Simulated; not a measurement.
Input

```yaml
crystal:
  lattice:
    - [0.0, 2.1191933527, 2.1191933527]
    - [2.1191933527, 0.0, 2.1191933527]
    - [2.1191933527, 2.1191933527, 0.0]
  atoms:
    - { symbol: Au, position: [0.0, 0.0, 0.0] }
hamiltonian:
  xc: pbesol
  pseudopotentials:
    kind: paw
    paw:
      Au: "pseudopotentials/Au.paw"
basis:
  ecutwfc: 420
  fft_grid_basis: typed
kpoints:
  mp_grid: { grid: [22, 22, 22], shift: [0, 0, 0] }
magnetization:
  spin_polarized: false
scf:
  occupations: { method: fermi_dirac, width: 0.1 }
output:
  stress: true
```

Terminal output

```
Warning: the record states the generating functional pbe (its physics header spells it `PBE`), which answers neither for hamiltonian.xc's functional nor for the pbesol family's — results may be inconsistent (PPs are generated against a specific XC)
Engine: dft, aarch64-unknown-linux-gnu
Pseudopotentials: kind: paw
Pseudopotential: Au, paw, valence charge 19, recommended cutoff 420 eV (normal) 
Functional definition: PBEsol
  exchange = pbesol_x
  correlation = pbesol_c
Crystal: 1 atoms, lattice volume = 19.035 Å³
Basis set: ecut = 420 eV, 339 PW (Γ)
Bands: 14, of which v1, the nominal top of the filled ones, is band 10 counted from 1 (9 counted from 0)
Symmetry: 48 space group operations
Space group: Fm-3m (ITA 225), of the structure as read, at distance tolerance 2.7e-5 Å
k-points: 328 of 10648
Non-local potential: Au, projectors of the file, l = 0: 3, l = 1: 2, l = 2: 2, l = 3: 1
PAW form: soft (Blöchl's): semilocal exchange-correlation on the pseudo side does not see the compensation charge
PAW frozen core: Au, regenerated for the run's functional, and the local potential with it (the file was generated under x = pbe(κ = 0.804, μ = 0.2195149727645171), c = pbe(β = 0.06672455060314922))
PAW one-centre angular grid: Au, 590 points (default); XC on 64 Gauss nodes
Initial density: superposition of atomic densities (neutral atoms: chi_scale 0, normalization atom), corrected by the library's trained network
Initial wavefunctions: pseudopotential atomic-orbital guess
Functional: x = pbesol(κ = 0.804, μ = 0.12345679012345678), c = pbesol(β = 0.046)
SCF iter   1: F=—  HF=-13007.005847 eV  |F-HF|=—  |Δ(HF+E_count)|=         —  Δρ=6.52e-3  dr2=8.10e-3  ethr=1.77e-3  ⟨swp⟩=4.7  Hψ=23103  notcnv=0
SCF iter   2: F=—  HF=-13007.003994 eV  |F-HF|=—  |Δ(HF+E_count)|=   1.85e-3  Δρ=2.72e-3  dr2=1.30e-3  ethr=4.26e-5  ⟨swp⟩=1.0  Hψ=7216  notcnv=0
SCF iter   3: F=—  HF=-13007.003622 eV  |F-HF|=—  |Δ(HF+E_count)|=   3.72e-4  Δρ=4.52e-4  dr2=1.48e-5  ethr=6.82e-6  ⟨swp⟩=2.1  Hψ=6113  notcnv=0
SCF iter   4: F=—  HF=-13007.003626 eV  |F-HF|=—  |Δ(HF+E_count)|=   4.22e-6  Δρ=5.17e-5  dr2=3.34e-7  ethr=7.76e-8  ⟨swp⟩=2.1  Hψ=6541  notcnv=0
iter 5 did not close the SCF: its close was put off for the readings that it lacked (scf_convergence_deferred on its scf_iter line)
SCF iter   5: F=-13007.003626 eV  HF=-13007.003626 eV  |F-HF|=1.71e-10  |Δ(HF+E_count)|=   7.66e-8  Δρ=3.34e-6  dr2=5.22e-10  ethr=1.76e-9  ⟨swp⟩=2.3  Hψ=7255  notcnv=0
SCF iter   6: F=-13007.003626 eV  HF=-13007.003626 eV  |F-HF|=1.15e-10  |Δ(HF+E_count)|=  3.80e-10  Δρ=9.12e-7  dr2=1.41e-10  ethr=2.75e-12  ⟨swp⟩=1.0  Hψ=13641  notcnv=0
SCF 1 converged in 6 iterations: F = -13007.003626 eV  dr2 = 1.41e-10
SCF converged after 6 iterations
Free energy (F): -13007.003626 eV
Harris-Foulkes:  -13007.003626 eV  (|F-HF|=1.15e-10)
Internal energy: -13006.994424 eV  (E = F + TS)
E sigma→0 (E₀):  -13006.999025 eV
Entropy (-TS):   -0.009203 eV (-9.203 meV/atom)
Fermi energy:    17.537849 eV
--- Per-component energies (eV) ---
  E_band       = -256.902085
  E_kinetic    = 602.547936
  E_local      = -1869.439640  (includes V_loc(G=0)·N_el)
  E_nonlocal   = 77.973748
  E_hartree    = 784.401915
  E_xc         = -225.353069
  E_vxc        = -272.956747  (∫ρ·V_xc dr)
  E_paw        = -9565.828589  (= ΣΔE_a)
  E_vpaw       = -363.833233  (= ΣTr[D̂ρ^β])
  E_aug_tail   = 0.001358  (compensation charges beyond the density's cutoff)
  E_ewald      = -2811.607562
  E_core_change = 0.309479  (= ΣΔE_core)
  E_smearing   = -0.009203  (= −TS)
  E_closure    = 0.000000  (closes the sum)
  Σ components = -13007.003626   (vs F -13007.003626, Δ=0.00e0)
--- Stress (GPa, compression-positive) ---
      -14.083438      -0.000000      -0.000000
       -0.000000     -14.083438       0.000000
        0.000000       0.000000     -14.083438
  P = ⅓ Tr σ = -14.0834 GPa (-140.834 kbar)
```

A run of the PBEsol equation of state behind this took 1.1 s of wall time on 4 threads (processor not recorded). The program was a development build.
